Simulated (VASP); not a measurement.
Runs of VASP 6.6.1 on Cu5C2. The cell holds a slab with vacuum, 7 atoms: a = 2.556 Å, b = 2.556 Å, c = 24.948 Å, α = 90.00°, β = 90.00°, γ = 120.00°. The cell was built by a generator and needn't be a form met in nature.

```tsv
level	gap on the mesh (eV)	largest force (eV/Å)
rev-vdW-DF2	none	(a)
vdW-DF	none	0.29
vdW-DF2	none	0.48
optB88-vdW	none	0.04
optB86b-vdW	none	(b)
```

Alike in all rows: task single point; potentials or basis VASP PAW PBE potentials, release 64 (Cu, C); no spin polarisation; cell as given; k mesh 12 × 12 × 1; cutoff (eV) 520; smearing fermi-dirac 0.05 eV.

Task: Fill in the values left out.

Result: (a) 0.10; (b) 0.12.

Caveats: the PAW data sets were made with another functional, which shifts forces and pressure a little.

A gap of «none» marks a metal or a gap under the smearing width.

Cost: 5 timed runs behind this (inputs of 7 atoms) took 5.1 to 5.7 min of wall time each (median 5.4 min), on one MPI rank of Intel Xeon Platinum 8559C (Emerald Rapids). The hosts were shared with other jobs.
